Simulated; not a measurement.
# PbO2: the cell at several levels of theory

The task here is to estimate one member of a computed series from the others.

The runs shown are made with an electronic-structure code. PAW datasets, plane waves, zero pressure. (Calculated; spin-unpolarised; the phase may be known or hypothetical.)

## The structure to begin with

In-plane lattice: a = 3.069 Å, b = 3.069 Å, γ = 120.0°; thickness between the outer nuclei 2.49 Å. Around Pb lie 6 O at 2.17 Å; around O lie 3 Pb at 2.17 Å.

The structure in full:

```
Pb O
1.0
     3.06934    0.00000    0.00000
    -1.53467    2.65813    0.00000
     0.00000    0.00000   18.00000
Pb O
1 2
Direct
  0.00000 0.00000 0.50000
  0.33333 0.66667 0.56929
  0.66667 0.33333 0.43071
```
Periodic in the plane only; c spans the vacuum.

The first run:

The input, input.yaml:

```yaml
crystal:
  lattice:
    - [3.06933994, 0.0, 0.0]
    - [-1.53466997, 2.6581263609, 0.0]
    - [0.0, 0.0, 18.0]
  atoms:
    - { symbol: Pb, position: [0.0, 0.0, 0.5] }
    - { symbol: O, position: [0.3333333333, 0.6666666667, 0.5692883077] }
    - { symbol: O, position: [0.6666666667, 0.3333333333, 0.4307116923] }
  periodic: [true, true, false]
kpoints:
  mp_grid: { grid: [12, 12, 1] }
hamiltonian:
  xc: pbe
scf:
  occupations: { method: fermi_dirac, width: 0.02 }
relax:
  f_tol: 0.005
  cell: {}
```

Steps of the session up to this table: Relaxing with PBE; Relaxation with r2SCAN; Relaxing with PBEsol; Relaxation with LDA; HSE06: cell and atoms.

One table of the session follows, with a row left open; its other results are not shown here.

```
 level  a (Å)  area (Å²/atom)
   PBE  3.414           3.364
r2SCAN      ?               ?
PBEsol  3.368           3.274
   LDA  3.342           3.225
 HSE06  3.350           3.240
```

Q: Estimate the row for r2SCAN from the others.

As computed: a (Å): 3.369; area (Å²/atom): 3.277. In the column «a (Å)» it lies between PBEsol (3.368) and PBE (3.414).

The area runs from LDA (least) to PBE (most), a spread of 4.3 %, or 2.1 % in length if all axes shared it alike. The meshes differ: PBE 12×12×1, r2SCAN 12×12×1, PBEsol 12×12×1, LDA 12×12×1, HSE06 6×6×1.

Limits of these values: Warnings in the runs' records: band table not solved further, slab cell height set, xc potential rough in thin density.

Wall time of the runs with 3 atoms in the input: LDA relaxation, 7 s; PBEsol relaxation, 8 s; r2SCAN relaxation, 13 s; PBE relaxation, 43 s; HSE06 relaxation, 2.3 min. They ran on one NVIDIA H100 GPU, with 2 threads of AMD EPYC 7R13 (Zen 3). The times give a sense of scale, and aren't a controlled comparison. The hosts were shared with other jobs. The program was a development build.
